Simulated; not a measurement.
Input

```yaml
crystal:
  lattice:
    - [0.0, 3.9096768148, 3.9096768148]
    - [3.9096768148, 0.0, 3.9096768148]
    - [3.9096768148, 3.9096768148, 0.0]
  atoms:
    - { symbol: Cs, position: [0.0, 0.0, 0.0] }
hamiltonian:
  xc: blyp
  pseudopotentials:
    kind: paw
    paw:
      Cs: "pseudopotentials/Cs.paw"
basis:
  ecutwfc: 420
  fft_grid_basis: typed
kpoints:
  mp_grid: { grid: [8, 8, 8], shift: [0, 0, 0] }
magnetization:
  spin_polarized: false
scf:
  occupations: { method: fermi_dirac, width: 0.1 }
  lower_state_search: "off"
output:
  stress: true
```

Output

```
Engine: dft, x86_64-unknown-linux-gnu
Pseudopotentials: kind: paw
Pseudopotential: Cs, paw, valence charge 9, recommended cutoff 420 eV (normal) 
Functional definition: BLYP
  parameter beta = 0.0042
  parameter a = 0.04918
  parameter b = 0.132
  parameter c = 0.2533
  parameter d = 0.349
  exchange = b88_x(beta = beta)
  correlation = lyp_c(a = a, b = b, c = c, d = d)
Crystal: 1 atoms, lattice volume = 119.523 Å³
Basis set: ecut = 420 eV, 2277 PW (Γ), exchange–correlation on 80×80×80 points (8 copies of the dense FFT grid, shifted against one another)
Bands: 9, of which v1, the nominal top of the filled ones, is band 5 counted from 1 (4 counted from 0)
Symmetry: 48 space group operations
Space group: Fm-3m (ITA 225), of the structure as read, at distance tolerance 4.9e-5 Å
k-points: 29 of 512
Non-local potential: Cs, projectors of the file, l = 0: 3, l = 1: 2, l = 2: 2, l = 3: 2
PAW form: soft (Blöchl's): semilocal exchange-correlation on the pseudo side does not see the compensation charge
PAW frozen core: Cs, regenerated for the run's functional, and the local potential with it (the file was generated under x = pbe(κ = 0.804, μ = 0.2195149727645171), c = pbe(β = 0.06672455060314922))
PAW one-centre angular grid: Cs, 194 points (default); XC on 64 Gauss nodes
Initial density: superposition of atomic densities (neutral atoms: chi_scale 0, normalization atom), corrected by the library's trained network
Initial wavefunctions: pseudopotential atomic-orbital guess
Functional: x = b88, c = lyp
SCF iter   1: F=—  HF=-5689.410891 eV  |F-HF|=—  |Δ(HF+E_count)|=         —  Δρ=1.20e-3  dr2=1.48e-3  ethr=1.77e-3  ⟨swp⟩=5.9  Hψ=2095  notcnv=0
SCF iter   2: F=—  HF=-5689.412730 eV  |F-HF|=—  |Δ(HF+E_count)|=   1.84e-3  Δρ=7.64e-4  dr2=7.63e-4  ethr=1.64e-5  ⟨swp⟩=2.3  Hψ=640  notcnv=0
SCF iter   3: F=—  HF=-5689.414784 eV  |F-HF|=—  |Δ(HF+E_count)|=   2.05e-3  Δρ=1.91e-4  dr2=1.15e-4  ethr=8.48e-6  ⟨swp⟩=3.0  Hψ=453  notcnv=0
SCF iter   4: F=—  HF=-5689.415125 eV  |F-HF|=—  |Δ(HF+E_count)|=   3.40e-4  Δρ=9.34e-5  dr2=3.59e-5  ethr=1.28e-6  ⟨swp⟩=3.0  Hψ=420  notcnv=0
SCF iter   5: F=—  HF=-5689.415207 eV  |F-HF|=—  |Δ(HF+E_count)|=   8.29e-5  Δρ=5.99e-5  dr2=8.70e-6  ethr=3.99e-7  ⟨swp⟩=3.0  Hψ=392  notcnv=0
SCF iter   6: F=—  HF=-5689.415240 eV  |F-HF|=—  |Δ(HF+E_count)|=   3.24e-5  Δρ=1.68e-5  dr2=6.72e-7  ethr=9.67e-8  ⟨swp⟩=2.4  Hψ=390  notcnv=0
SCF iter   7: F=—  HF=-5689.415247 eV  |F-HF|=—  |Δ(HF+E_count)|=   7.53e-6  Δρ=1.28e-5  dr2=2.81e-7  ethr=7.47e-9  ⟨swp⟩=2.7  Hψ=407  notcnv=0
SCF iter   8: F=-5689.415248 eV  HF=-5689.415248 eV  |F-HF|=6.42e-8  |Δ(HF+E_count)|=   6.15e-7  Δρ=1.50e-6  dr2=3.93e-9  ethr=1.11e-9  ⟨swp⟩=3.0  Hψ=1023  notcnv=0
SCF 1 converged in 8 iterations: F = -5689.415248 eV  dr2 = 3.93e-9
SCF converged after 8 iterations
Free energy (F): -5689.415248 eV
Harris-Foulkes:  -5689.415248 eV  (|F-HF|=6.42e-8)
Internal energy: -5689.372308 eV  (E = F + TS)
E sigma→0 (E₀):  -5689.393778 eV
Entropy (-TS):   -0.042941 eV (-42.941 meV/atom)
Fermi energy:    2.481020 eV
--- Per-component energies (eV) ---
  E_band       = -91.116055
  E_kinetic    = 140.399043
  E_local      = -401.193102  (includes V_loc(G=0)·N_el)
  E_nonlocal   = 30.742477
  E_hartree    = 140.886569
  E_xc         = -170.384471
  E_vxc        = -121.309635  (∫ρ·V_xc dr)
  E_paw        = -5087.958160  (= ΣΔE_a)
  E_vpaw       = -21.529063  (= ΣTr[D̂ρ^β])
  E_aug_tail   = -0.000001  (compensation charges beyond the density's cutoff)
  E_ewald      = -341.949713
  E_core_change = 0.085052  (= ΣΔE_core)
  E_smearing   = -0.042941  (= −TS)
  E_closure    = 0.000000  (closes the sum)
  Σ components = -5689.415248   (vs F -5689.415248, Δ=0.00e0)
--- Stress (GPa, compression-positive) ---
        0.085323       0.000000      -0.000000
        0.000000       0.085323      -0.000000
       -0.000000      -0.000000       0.085323
  P = ⅓ Tr σ = 0.0853 GPa (0.853 kbar)
```

Timing: the BLYP equation of state behind this needed 1.1 s on 2 threads (processor not recorded). The program was a development build.
